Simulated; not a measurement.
All numbers below come from DFT PBE, scalar-relativistic, plane waves, PAW. Settings: cutoff 420 eV, Γ-centred meshes spaced at most about 0.3 Å⁻¹, and about 0.25 Å⁻¹ or finer for metals (2π included), Gaussian smearing. No spin polarisation.

Temperature and zero-point effects are left out.

Problem. Order these relaxed structures of Be3TeO2 by energy, lowest first, with the energy over the lowest of them.
A. Space group P4mm (No. 99), tetragonal, a = 3.889 Å, c = 5.425 Å. Be on a site of symmetry 2mm is surrounded by 2 O at 1.97 Å and 2 Te at 2.50 Å; Be on a site of symmetry 4mm has 1 O at 1.44 Å, 1 O at 1.63 Å, 4 Be at 2.73 Å and 4 Te at 2.77 Å; Te has 4 Be at 2.50 Å, 4 Be at 2.77 Å, 4 O at 3.03 Å and 4 O at 3.28 Å; O on its first site is surrounded by 1 Be at 1.63 Å, 4 Be at 1.97 Å, 1 O at 2.36 Å and 4 Te at 3.03 Å; 1 more site not described.
B. Space group Cmmm (No. 65), orthorhombic, a = 4.803 Å, b = 13.512 Å, c = 2.558 Å. Around Be on a site of symmetry m2m lie 4 O at 1.75 Å; Be on a site of symmetry mmm has 2 Be at 2.56 Å and 4 Te at 2.72 Å; Te is surrounded by 2 Te at 2.56 Å and 4 Be at 2.72 Å; around O lie 4 Be at 1.75 Å.
C. Space group P6/mmm (No. 191), hexagonal, a = 5.152 Å, c = 2.699 Å. Be is surrounded by 4 O at 2.01 Å, 6 Be at 2.58–2.70 Å and 4 Te at 2.91 Å; Te is surrounded by 2 Te at 2.70 Å, 12 Be at 2.91 Å and 6 O at 2.97 Å; O has 6 Be at 2.01 Å, 2 O at 2.70 Å, 3 Te at 2.97 Å and 3 O at 2.97 Å.

Solution. B (0 meV/atom), A (394 meV/atom), C (421 meV/atom). Counting O or Te atoms around Be (for each partner element, those within 1.25 times its shortest distance or 1.15 times the sum of covalent radii, where it is the nearest in units of that sum or under 1.3; a plus sign parts groups by distance over the sum of covalent radii; the shortest distance is added where it exceeds 1.18 times the sum of covalent radii; a slash parts the counts of unlike sites): B has Be 4; A has Be 2+2/2+4; C has Be 8 from 2.0 Å. B holds Te–Te chains (shortest 2.56 Å); C holds Te–Te chains (shortest 2.70 Å) (bonds between like non-metal atoms; other contacts aren't counted). All come from invented guesses. The lowest form computed isn't among them: it has space group P6/mmm (No. 191), 24.3 Å³/atom and lies 0.53 eV/atom below the best shown.

The k mesh leaves some 4 meV/atom of noise in the energy of each metallic cell. Weakly bound directions are ill-defined at this level, which has no dispersion term (Cmmm, P4mm), and this can change margins and order among such cells. These runs have no spin–orbit coupling, which can matter for Te. Cells relaxed within their symmetry can be saddle points. Some candidate types were left out of the draw beforehand, so a known form may be missing.
